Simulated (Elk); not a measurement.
# Eigenvalues along a path: a virtual crystal with nuclear charges 19.31

```
cell (Å)
  -2.4142 2.4142 2.4142
  2.4142 -2.4142 2.4142
  2.4142 2.4142 -2.4142
atom  nuclear charge  fractional position
  1  19.31  0.0000 0.0000 0.0000
```

This is a prototype cell at a chosen volume, and whether it is the ground state is a separate question.

All numbers are PBE results (scalar-relativistic) from Elk 11.2.3 (with local patches), with a Γ-centred 11×11×11 k mesh, Fermi–Dirac smearing of 0.054 eV, R·Kmax = 7.5, lmax = 8, sphere radii Z=19.31 2.60 bohr, no spin polarisation. Methods: all-electron APW+lo with Dirac cores.

Fractional nuclear charges stand for the mean of neighbouring elements (virtual-crystal approximation).

Elk's basis wasn't converged run by run.

Path points, in fractions of the reciprocal vectors: Γ (0.000, 0.000, 0.000), H (0.500, -0.500, 0.500), N (0.000, 0.000, 0.500), P (0.250, 0.250, 0.250). The distance column jumps between branches of the path. Levels in eV from the Fermi level; bands 2 to 10, counted from the lowest band of the run. The gap is zero.

```
# k(1/Å) point b2 b3 b4 b5 b6 b7 b8 b9 b10
0.000 Γ -17.84 -17.84 -17.84 -2.91 3.81 3.81 3.81 4.84 4.84
0.130 - -17.85 -17.85 -17.85 -2.84 3.75 3.75 3.85 4.66 4.89
0.260 - -17.86 -17.85 -17.85 -2.62 3.62 3.62 3.97 4.21 5.03
0.390 - -17.87 -17.86 -17.86 -2.25 3.46 3.46 3.64 4.16 5.20
0.521 - -17.89 -17.87 -17.87 -1.77 3.05 3.34 3.34 4.41 5.24
0.651 - -17.90 -17.88 -17.88 -1.18 2.50 3.28 3.28 4.71 4.92
0.781 - -17.91 -17.90 -17.90 -0.52 2.04 3.31 3.31 4.37 5.03
0.911 - -17.92 -17.91 -17.91 0.14 1.66 3.40 3.40 3.89 5.35
1.041 - -17.92 -17.92 -17.92 0.71 1.38 3.56 3.56 3.65 5.62
1.171 - -17.92 -17.92 -17.92 1.06 1.22 3.69 3.72 3.72 5.81
1.301 H -17.93 -17.93 -17.93 1.16 1.16 3.80 3.80 3.80 5.87
1.433 - -17.93 -17.92 -17.92 1.11 1.17 3.52 3.72 3.91 5.89
1.564 - -17.93 -17.92 -17.91 0.97 1.16 3.10 3.52 4.19 5.92
1.696 - -17.94 -17.91 -17.89 0.81 0.98 2.98 3.27 4.54 5.98
1.827 - -17.94 -17.90 -17.88 0.64 0.66 3.04 3.25 4.87 6.04
1.959 - -17.95 -17.89 -17.86 0.32 0.56 2.85 3.75 5.10 6.10
2.090 - -17.96 -17.88 -17.85 0.10 0.49 2.72 4.33 5.23 6.14
2.222 N -17.96 -17.88 -17.84 0.02 0.47 2.68 4.64 5.27 6.15
2.353 - -17.95 -17.88 -17.84 -0.50 0.99 2.72 4.68 5.19 5.83
2.484 - -17.94 -17.87 -17.84 -1.15 1.66 2.84 4.72 5.03 5.29
2.616 - -17.91 -17.87 -17.84 -1.75 2.32 3.04 4.69 4.78 4.91
2.747 - -17.89 -17.86 -17.84 -2.24 2.93 3.28 4.36 4.61 4.84
2.879 - -17.87 -17.85 -17.84 -2.61 3.45 3.53 4.06 4.60 4.82
3.010 - -17.85 -17.84 -17.84 -2.84 3.73 3.74 3.87 4.73 4.83
3.142 Γ -17.84 -17.84 -17.84 -2.91 3.81 3.81 3.81 4.84 4.84
3.274 - -17.85 -17.84 -17.84 -2.84 3.73 3.73 3.88 4.78 4.78
3.407 - -17.87 -17.85 -17.85 -2.60 3.46 3.46 4.09 4.73 4.73
3.539 - -17.89 -17.85 -17.85 -2.23 3.05 3.05 4.40 4.78 4.78
3.672 - -17.91 -17.86 -17.86 -1.72 2.60 2.60 4.77 4.90 4.90
3.805 - -17.93 -17.86 -17.86 -1.11 2.18 2.18 5.03 5.05 5.05
3.937 - -17.93 -17.87 -17.87 -0.42 1.81 1.81 4.72 5.18 5.18
4.070 - -17.93 -17.88 -17.88 0.31 1.50 1.50 4.05 5.28 5.28
4.202 - -17.91 -17.89 -17.89 0.95 1.26 1.26 3.57 5.33 5.33
4.269 P -17.90 -17.90 -17.90 1.17 1.17 1.17 3.50 5.34 5.34
4.335 - -17.91 -17.91 -17.89 1.09 1.09 1.29 3.57 5.33 5.33
4.468 - -17.91 -17.91 -17.87 0.98 0.98 1.32 4.04 5.25 5.25
4.600 - -17.92 -17.92 -17.86 0.92 0.92 1.31 4.63 5.07 5.07
4.733 - -17.93 -17.93 -17.86 0.92 0.92 1.43 4.81 4.81 5.12
4.865 - -17.93 -17.93 -17.87 0.95 0.95 1.73 4.51 4.51 5.47
4.998 - -17.93 -17.93 -17.89 1.02 1.02 2.19 4.22 4.22 5.72
5.130 - -17.93 -17.93 -17.91 1.09 1.09 2.81 3.99 3.99 5.89
5.263 - -17.93 -17.93 -17.92 1.14 1.14 3.45 3.84 3.84 5.94
5.396 H -17.93 -17.93 -17.93 1.16 1.16 3.80 3.80 3.80 5.87
6.523 P -17.90 -17.90 -17.90 1.17 1.17 1.17 3.50 5.34 5.34
6.588 - -17.91 -17.90 -17.89 1.03 1.12 1.33 3.57 5.32 5.33
6.718 - -17.93 -17.90 -17.87 0.80 0.83 1.68 4.02 5.26 5.32
6.848 - -17.94 -17.89 -17.86 0.47 0.63 2.06 4.53 5.31 5.34
6.978 - -17.95 -17.89 -17.85 0.19 0.53 2.41 4.66 5.28 5.84
7.108 - -17.96 -17.88 -17.85 0.04 0.48 2.65 4.65 5.27 6.16
7.173 N -17.96 -17.88 -17.84 0.02 0.47 2.68 4.64 5.27 6.15
```

Run time: the Elk run behind this took 6.8 s on one thread of Intel Xeon 6975P-C (Granite Rapids). Launch command: `OMP_NUM_THREADS=1 elk`. The host was shared with other jobs, which can slow a run.
